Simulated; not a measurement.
Theory: DFT PBE, scalar-relativistic, plane waves, PAW. All cells share a 420 eV cutoff and Γ-centred k meshes spaced at most about 0.3 Å⁻¹ (about 0.25 or finer for metals, 2π included). No spin polarisation in the final relaxations.

Temperature and zero-point effects are left out.

Compare these two cells of MoRu2, each relaxed at this level.

A.

```yaml
crystal:
  lattice:
    - [2.78964, 0.00000, 0.00000]
    - [0.00000, 2.78964, 0.00000]
    - [0.00000, 0.00000, 6.02591]
  atoms:
    - { symbol: Mo, position: [0.00000, 0.00000, 0.00000] }
    - { symbol: Ru, position: [0.50000, 0.50000, 0.30221] }
    - { symbol: Ru, position: [0.50000, 0.50000, 0.69779] }
```

B.

```yaml
crystal:
  lattice:
    - [2.66490, 0.00000, 0.00000]
    - [0.00000, 2.66490, 0.00000]
    - [0.00000, 0.00000, 13.08853]
  atoms:
    - { symbol: Mo, position: [0.00000, 0.00000, 0.50000] }
    - { symbol: Mo, position: [0.50000, 0.50000, 0.00000] }
    - { symbol: Ru, position: [0.50000, 0.00000, 0.18291] }
    - { symbol: Ru, position: [0.50000, 0.00000, 0.68291] }
    - { symbol: Ru, position: [0.00000, 0.50000, 0.31709] }
    - { symbol: Ru, position: [0.00000, 0.50000, 0.81709] }
```

Problem. Which form is favoured at zero pressure, and by what margin per atom?

Solution. A is lower, by 66 meV/atom. A has space group P4/mmm (No. 123), 15.6 Å³/atom and no gap on its mesh; B has space group P4_2/nmc (No. 137), 15.5 Å³/atom and no gap. Counting all near atoms (those within 1.25 times the shortest distance at each site; a plus sign parts nearer from farther groups), A has Mo 12, Ru 1+8 and B has Mo 8, Ru 10. Even the lower one lies +0.41 eV/atom against the reference forms of the elements (uncorrected), so neither is stable at this level. In A, around Mo lie 8 Ru at 2.68 Å and 4 Mo at 2.79 Å; Ru is surrounded by 1 Ru at 2.38 Å, 4 Mo at 2.68 Å and 4 Ru at 2.79 Å. In B, around Mo lie 4 Mo at 2.66 Å and 4 Ru at 2.74 Å; Ru has 8 Ru at 2.58–2.66 Å and 2 Mo at 2.74 Å. Both come from invented guesses. A third cell relaxed alike, in Fd-3m, lies 90 meV/atom below the lower of the two.

Cells relaxed within their symmetry can be saddle points.

Time and hardware: 3 of the runs behind this (PBE cell relaxation; inputs of 3 to 6 atoms) needed 62 s to 3.6 min of wall time each, on one thread of Intel Xeon Platinum 8259CL (Skylake/Cascade Lake). Launch command: `dft run input.yaml --threads 1 --pin off --max-ram 2560MiB --backend cpu --events-out ev --progress --plain --runs-dir out`. The hosts were shared with other jobs. The program was a development build.
